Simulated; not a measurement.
Level of theory: DFT PBE, scalar-relativistic, plane waves, PAW. All cells share a 420 eV cutoff and Γ-centred k meshes spaced about 0.3 Å⁻¹ or finer (0.25 for metals, 2π included). No spin polarisation.

These are static total energies at zero pressure.

Compare these two cells of Cd2SO, each relaxed at this level.

A. Space group P3m1 (No. 156), trigonal, a = 3.905 Å, c = 6.413 Å. Cd on its first site is surrounded by 3 O at 2.33 Å and 1 S at 2.55 Å; Cd on its second site has 1 O at 2.21 Å and 3 S at 2.50 Å; S has 4 Cd at 2.50–2.55 Å; O is surrounded by 4 Cd at 2.21–2.33 Å.

B. Space group I-42d (No. 122), tetragonal, a = 5.532 Å, c = 10.937 Å. Cd is surrounded by 2 O at 2.24 Å and 2 S at 2.56 Å; around S lie 4 Cd at 2.56 Å; O is surrounded by 4 Cd at 2.24 Å.

Question: Which is lower in energy, and by how much?

Answer: B is lower, by 55 meV/atom. A has S and O ordered on wurtzite sites, space group P3m1 (No. 156), 21.2 Å³/atom and no gap on its mesh; B has S and O ordered on zinc blende sites, space group I-42d (No. 122), 20.9 Å³/atom and a gap of 0.25 eV. Both come from trial cells of a structure search, whose lowest cell (Pna2_1, 20.9 Å³/atom) lies 14 meV/atom below the lower of the two.

Kohn–Sham gaps at this level usually fall short of measured ones. The zero gap of P3m1 may come from the functional, which often closes small gaps. Trial moments fell under 0.15 μB along the way in P3m1; another start might hold them. Small gaps are read on the mesh alone, and bands can cross between its points. With atoms moved at random, B came back. A had no clear such test and can be a saddle point. Some candidate types were left out of the draw beforehand, so a known form may be missing.

Wall times, where recorded: PBE single point (2 runs, 4 atoms), 7.4 to 7.6 s each; PBE cell relaxation (3 runs, 4 to 16 atoms), 37 s to 5 min each. They ran on one thread of AMD EPYC 9R45 (Zen 5). Launch command: `dft run input.yaml --threads 1 --pin off --max-ram 2560MiB --backend cpu --events-out ev --progress --plain --runs-dir out`. Each time covers all that its run computed. The hosts were shared with other jobs. The program was a development build.
